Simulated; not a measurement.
Method: DFT PBE, scalar-relativistic, plane waves, PAW. All cells share a 420 eV cutoff and Γ-centred k meshes spaced about 0.3 Å⁻¹ or finer (0.25 for metals, 2π included). No spin polarisation.

Temperature and zero-point effects are left out.

Compare these two cells of Bi3O, each relaxed at this level.

A.

Space group P-4m2 (No. 115). a = 3.271 Å, b = 3.271 Å, c = 10.082 Å, α = 90.00°, β = 90.00°, γ = 90.00°
| atom | site | symmetry | x | y | z |
| --- | --- | --- | --- | --- | --- |
| Bi | 1a | -4m2 | 0.0000 | 0.0000 | 0.0000 |
| Bi | 2g | 2mm. | 0.0000 | 0.5000 | 0.6773 |
| O | 1c | -4m2 | 0.5000 | 0.5000 | 0.5000 |

B.

Space group P4/mmm (No. 123). a = 4.913 Å, b = 4.913 Å, c = 4.603 Å, α = 90.00°, β = 90.00°, γ = 90.00°
```json
{"atom": "Bi", "site": "1b", "symmetry": "4/mmm", "x": "0.0000", "y": "0.0000", "z": "0.5000"}
{"atom": "Bi", "site": "2f", "symmetry": "mmm.", "x": "0.5000", "y": "0.0000", "z": "0.0000"}
{"atom": "O", "site": "1c", "symmetry": "4/mmm", "x": "0.5000", "y": "0.5000", "z": "0.0000"}
```

Question: Which is lower in energy, and by how much?

Answer: B is lower, by 16 meV/atom. A has space group P-4m2 (No. 115), 27.0 Å³/atom and no gap on its mesh; B has space group P4/mmm (No. 123), 27.8 Å³/atom and no gap. In A, Bi on a site of symmetry -4m2 has 4 Bi at 3.27 Å and 4 Bi at 3.64 Å; Bi on a site of symmetry 2mm is surrounded by 2 O at 2.42 Å, 4 Bi at 3.27 Å and 2 Bi at 3.64 Å; O is surrounded by 4 Bi at 2.42 Å. In B, Bi on a site of symmetry 4/mmm has 8 Bi at 3.37 Å; Bi on a site of symmetry mmm has 2 O at 2.46 Å and 8 Bi at 3.37–3.47 Å; O has 4 Bi at 2.46 Å. Both come from trial cells of a structure search, whose lowest cell (P4/nmm, 26.1 Å³/atom) lies 121 meV/atom below the lower of the two.

For metals, differences of a few meV/atom aren't resolved. These runs have no spin–orbit coupling, which can matter for Bi. In P-4m2, P4/mmm an odd number of electrons in the primitive cell allows no gap without spin; a larger cell or a magnetic state could open one. Cells relaxed within their symmetry can be saddle points. Some candidate types were left out of the draw beforehand, so a known form may be missing.

Cost: 3 of the runs behind this (PBE cell relaxation; inputs of 4 to 8 atoms) took 67 s to 4.2 min of wall time each, on one thread of Arm Neoverse V1. Launch command: `dft run input.yaml --threads 1 --pin off --max-ram 2560MiB --backend cpu --events-out ev --progress --plain --runs-dir out`. The hosts were shared, so the times are rough. The program was a development build.
